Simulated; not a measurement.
**HgO: a single-point run**

The task is a single-point run on HgO. The structure is shown as the input types it. The cell is built on a prototype (rocksalt) and needn't be the phase found in nature.

Method: density functional or hybrid calculation with the settings of its input, plane waves (as first typed).

1 further run of the same task is left out (for a known fault of the program).

## Step 1: Starting point

It takes space group Fm-3m (No. 225, cubic). Conventional cell: a = 4.857 Å, b = 4.857 Å, c = 4.857 Å, α = 90.00°, β = 90.00°, γ = 90.00°. Hg (site symmetry m-3m) has 6 O at 2.43 Å as nearest neighbours. O (site symmetry m-3m) is surrounded by 6 Hg at 2.43 Å.

Structure file:

```xyz
2
Lattice="0.0000 2.4283 2.4283 2.4283 0.0000 2.4283 2.4283 2.4283 0.0000" Properties=species:S:1:pos:R:3 pbc="T T T"
Hg    0.0000    0.0000    0.0000
O     2.4283    2.4283    2.4283
```

## Step 2: The run

input.yaml reads:

```yaml
crystal:
  lattice:
    - [0.0, 2.4283474775, 2.4283474775]
    - [2.4283474775, 0.0, 2.4283474775]
    - [2.4283474775, 2.4283474775, 0.0]
  atoms:
    - { symbol: Hg, position: [0.0, 0.0, 0.0] }
    - { symbol: O, position: [0.5, 0.5, 0.5] }
kpoints:
  mp_grid: { grid: [4, 4, 4] }
hamiltonian:
  xc: hse06
scf:
  occupations: { method: gaussian, width: 1.5 }
  n_extra_bands: 4
output:
  forces: true
  stress: true
  eigenvalues: true
```

Launch:

```sh
$ dft run input.yaml --threads 4 --pin off --max-ram 3686MiB --backend cpu --events-out ev --progress --plain --runs-dir out
```

What happens when this is run?

The program finished normally, with warnings (filled band counts differ across k points, stress exchange threshold loose, stress scf threshold loose). Its log warns: «output.stress: scf.convergence.dr2_threshold = 1e-7 eV (the SCF's general default) is looser than the 2e-10 eV advised for a printed stress (1e-10 eV for each atom of the ...»

Look at the input: scf.occupations.method is gaussian; scf.occupations.width is 1.5. Occupations are smeared over electronvolts, wider than many features of the bands.

The test: set scf.occupations.method to fermi_dirac and scf.occupations.width to 0.02.

Of two timed runs behind this (inputs of 2 atoms), the shorter took 3.4 s of wall time and the longer 4 s, on 4 threads of Arm Neoverse V1. Of these: HSE06 single point, 3.4 s. The hosts were shared, and the program was a development build.
